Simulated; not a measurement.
System: YbCu₄Pd, a cell derived from the structure in space group 216 by a strain and random displacements, 6 atoms in the cell.

Method: PBE, all-electron LAPW, scalar-relativistic with a first-order correction to Dirac's equation for the inner shells, point nucleus.

k-mesh 3×3×3 Γ-centred; Fermi–Dirac smearing of 0.15 eV; no spin polarisation; no spin–orbit coupling.

```
CELL_PARAMETERS angstrom
-0.11703 3.51986 3.47798
3.45261 -0.04346 3.40440
3.46818 3.46185 -0.05902
ATOMIC_POSITIONS crystal
Yb 0.36801 0.49632 0.91082
Cu 0.77959 0.87061 0.26481
Cu 0.25572 0.87516 0.27291
Cu 0.76085 0.90565 0.76305
Cu 0.75811 0.38719 0.24945
Pd 0.14811 0.25794 0.64830
```

Forces on the other atoms:

```csv
atom,Fx (eV/Å),Fy (eV/Å),Fz (eV/Å)
Yb1,-0.169,0.015,0.813
Cu2,0.379,-0.208,-0.388
Cu5,0.196,0.227,-0.181
Pd6,-0.124,-0.196,-0.286
```

**Question.** What forces (eV/Å) act on Cu3 and Cu4, and what is the pressure?

**Answer.** Cu3: (0.038, 0.306, 0.271); Cu4: (-0.321, -0.145, -0.228). The pressure is 5.08 GPa.

The k-mesh is coarse, so these values belong to this mesh and can lie far from the converged ones. The open f shell is treated without spin here, so this is a model state and not the ground state.
